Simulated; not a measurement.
# A trial form of ScW

The calculation used DFT PBE, scalar-relativistic, plane waves, PAW. Cutoff 420 eV, Gaussian smearing, Γ-centred meshes. Cell and atoms relax first on a coarse mesh, the cell is then made exact in the group found at 0.06 to 0.08 Å, and last on a converged mesh; the steps can't lower the symmetry of their start. No spin polarisation.

This trial cell of ScW was written down by chemical analogy (Cmme, No. 67). Its size is a guess.

```cif
data_structure
_symmetry_space_group_name_H-M 'P 1'
_symmetry_Int_Tables_number 1
_cell_length_a 2.7813
_cell_length_b 2.7813
_cell_length_c 19.0000
_cell_angle_alpha 90.000
_cell_angle_beta 90.000
_cell_angle_gamma 109.763
_cell_volume 138.32
loop_
_atom_site_label
_atom_site_type_symbol
_atom_site_fract_x
_atom_site_fract_y
_atom_site_fract_z
_atom_site_occupancy
Sc1 Sc 0.25000 0.75000 0.30000 1
Sc2 Sc 0.75000 0.25000 0.43200 1
Sc3 Sc 0.75000 0.25000 0.70000 1
Sc4 Sc 0.25000 0.75000 0.56800 1
W1 W 0.75000 0.25000 0.94500 1
W2 W 0.25000 0.75000 0.83500 1
W3 W 0.25000 0.75000 0.05500 1
W4 W 0.75000 0.25000 0.16500 1
```

Energies over the elements count from the elements' standard structures at the same level, with no fitted energy shifts.

Task: What does it relax into?

Result: The symmetry stays Cmme (No. 67). The volume per atom grows by 10.5 %, from 17.3 to 19.1 Å³. The shortest distance goes from 2.63 Å (W–W) to 2.71 Å (W–W). Conventional cell: a = 3.292 Å, b = 4.703 Å, c = 19.739 Å. Sc on its first site is surrounded by 4 Sc at 2.87 Å, 2 W at 2.88 Å, 4 Sc at 3.29–3.34 Å, 2 W at 3.33 Å and 2 Sc at 3.74 Å; around Sc on its second site lie 4 Sc at 2.87 Å, 6 Sc at 3.19–3.34 Å and 4 Sc at 3.60–3.74 Å; around W on its first site lie 8 W at 2.71–2.87 Å and 6 W at 3.19–3.29 Å; W on its second site is surrounded by 6 W at 2.71–2.87 Å, 2 Sc at 2.88 Å, 4 W at 3.19–3.29 Å and 2 Sc at 3.33 Å.

```cif
data_structure
_symmetry_space_group_name_H-M 'P 1'
_symmetry_Int_Tables_number 1
_cell_length_a 2.8704
_cell_length_b 2.8704
_cell_length_c 19.7388
_cell_angle_alpha 90.000
_cell_angle_beta 90.000
_cell_angle_gamma 110.016
_cell_volume 152.80
loop_
_atom_site_label
_atom_site_type_symbol
_atom_site_fract_x
_atom_site_fract_y
_atom_site_fract_z
_atom_site_occupancy
Sc1 Sc 0.25000 0.75000 0.28375 1
Sc2 Sc 0.75000 0.25000 0.43080 1
Sc3 Sc 0.75000 0.25000 0.71625 1
Sc4 Sc 0.25000 0.75000 0.56920 1
W1 W 0.75000 0.25000 0.94505 1
W2 W 0.25000 0.75000 0.83590 1
W3 W 0.25000 0.75000 0.05495 1
W4 W 0.75000 0.25000 0.16410 1
```

Task: How does it come out in energy, and is it a metal?

Result:

* Energy over the elements: +0.19 eV/atom
* Gap on the 12×12×2 mesh of the 8-atom cell: 0 eV (a metal)

It can't be a ground state, since the elements alone are lower.

The last run used Gaussian smearing of 0.10 eV. Spin–orbit coupling, which can matter for W, is left out. A structure relaxed within its symmetry needn't be a true minimum. Another cell of the same search, in P4/nmm, lies 102 meV/atom lower, so this cell isn't the stable form at this level.

Wall-clock times with 8 atoms in the input, where recorded: PBE single point, 31 s; PBE cell relaxation (3 runs), 41 s to 11 min each. They ran on one thread of Intel Xeon at 2.7 GHz. Launch command: `dft run input.yaml --threads 1 --pin off --max-ram 2560MiB --backend cpu --events-out ev --progress --plain --runs-dir out`. Each time covers all that its run computed. The hosts were shared with other jobs. The program was a development build.
